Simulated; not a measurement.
All numbers below come from DFT PBE, scalar-relativistic, plane waves, PAW. All cells share a 420 eV cutoff and Γ-centred k meshes spaced about 0.3 Å⁻¹ or finer (0.25 for metals, 2π included). No spin polarisation.

Temperature and zero-point effects are left out.

Compare these two cells of Ge7P, each relaxed at this level.

A.

```
Ge P
1.0
     4.14040    0.00000    0.00000
     0.00000    4.14040    0.00000
     0.00000    0.00000   11.03539
Ge P
7 1
Direct
  0.50000 0.50000 0.24196
  0.50000 0.00000 0.37061
  0.50000 0.50000 0.75804
  0.00000 0.50000 0.62939
  0.50000 0.00000 0.88587
  0.00000 0.00000 0.50000
  0.00000 0.50000 0.11413
  0.00000 0.00000 0.00000
```

B.

```
Ge P
1.0
     4.00526    0.00000    0.00000
    -2.00263    3.46866    0.00000
     0.00000    0.00000   26.40339
Ge P
14 2
Direct
  0.00000 0.00000 0.57274
  0.33333 0.66667 0.69931
  0.00000 0.00000 0.66721
  0.33333 0.66667 0.17391
  0.66667 0.33333 0.20621
  0.66667 0.33333 0.82609
  0.33333 0.66667 0.79379
  0.00000 0.00000 0.04719
  0.33333 0.66667 0.07952
  0.00000 0.00000 0.95281
  0.66667 0.33333 0.92048
  0.00000 0.00000 0.42726
  0.66667 0.33333 0.30069
  0.00000 0.00000 0.33279
  0.66667 0.33333 0.53773
  0.33333 0.66667 0.46227
```

Question: Which is lower in energy, and by how much?

Answer: B is lower, by 25 meV/atom. A has Ge and P ordered on diamond sites, space group P-4m2 (No. 115), 23.6 Å³/atom and no gap on its mesh; B has space group P-3m1 (No. 164), 22.9 Å³/atom and no gap. Counting Ge atoms around P (those within 1.25 times the shortest such distance or 1.15 times the sum of covalent radii, 1.27 where that leaves under three), A has P 4 and B has P 3. A and B both hold Ge–Ge nets. Even the lower one lies +0.03 eV/atom against the reference forms of the elements (uncorrected), so neither is stable at this level. Both come from trial cells of a structure search.

The k mesh leaves some 4 meV/atom of noise in the energy of each metallic cell. Weakly bound directions are ill-defined at this level, which has no dispersion term (P-3m1), and this can change margins and order among such cells. The zero gap of P-3m1 may come from the functional, which often closes small gaps, or the cell may be a true semimetal. With atoms moved at random, A and B came back.

Timing: of two of the runs behind this (PBE cell relaxation; inputs of 8 to 16 atoms), the shorter took 2.3 min of wall time and the longer 5.8 min, on one thread of Intel Xeon 6975P-C (Granite Rapids). Launch command: `dft run input.yaml --threads 1 --pin off --max-ram 2560MiB --backend cpu --events-out ev --progress --plain --runs-dir out`. The hosts were shared with other jobs. The program was a development build.
